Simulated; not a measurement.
# Hf4H3 polymorphs, one row open

Computed with DFT PBE, scalar-relativistic, plane waves, PAW. All cells share a 420 eV cutoff and Γ-centred k meshes spaced about 0.3 Å⁻¹ or finer (0.25 for metals, 2π included). No spin polarisation.

Temperature and zero-point effects are left out. Rows are sorted by volume; energies count from the lowest form computed. Coordination counts H atoms around Hf (those within 1.25 times the shortest such distance or 1.15 times the sum of covalent radii, 1.27 where that leaves under three; a plus sign parts nearer from farther groups; a slash parts the counts of unlike sites).

```tsv
row	form	source	atoms	coordination	V (Å³/atom)	gap on mesh (eV)	ΔE (meV/atom)
1	Cmmm	invented	7	Hf 4/5	13.3	0	111
2	I4/mmm	invented	7	Hf 4/5	13.3	0	?
3	R-3m	invented	7	Hf 3/1+3	13.8	0	107
4	P-42m	invented	7	Hf 3	14.2	0	0
5	P-43m	invented	7	Hf 3	14.3	0	44
```

The cell of row 2:

```
Hf H
1.0
    -2.24026    2.24026    4.64396
     2.24026   -2.24026    4.64396
     2.24026    2.24026   -4.64396
Hf H
4 3
Direct
  0.24802 0.24802 0.00000
  0.50000 0.00000 0.50000
  0.00000 0.50000 0.50000
  0.75198 0.75198 0.00000
  0.75000 0.25000 0.50000
  0.25000 0.75000 0.50000
  0.50000 0.50000 0.00000
```

Q: Estimate the missing energy, and say where the row ranks.

A: 117 meV/atom, which puts it above row 1, the highest in the table. Counting H atoms around Hf, row 2 has Hf 4/5 and the lowest form (row 4) has Hf 3.

An observed structure of this formula, if there is one, may be missing.

The k mesh leaves some 4 meV/atom of noise in the energy of each metallic cell. These runs have no spin–orbit coupling, which can matter for Hf. With hydrogen, zero-point motion can shift such differences by 10 meV/atom or more. Cells relaxed within their symmetry can be saddle points. Some types were kept out of the candidates beforehand, so the set may lack a known form.

Wall-clock times, where recorded: PBE cell relaxation (10 runs, 7 atoms), 39 s to 6.6 min each on one thread; PBE phonon run, 13 min on 3 threads. They ran on AMD EPYC 7R43 (Zen 3). Launch command of the longest: `dft run input.yaml --threads 3 --pin off --max-ram 7680MiB --backend cpu --events-out ev --progress --plain --runs-dir out`. The times give a sense of scale, and aren't a controlled comparison. The hosts were shared with other jobs. The program was a development build.
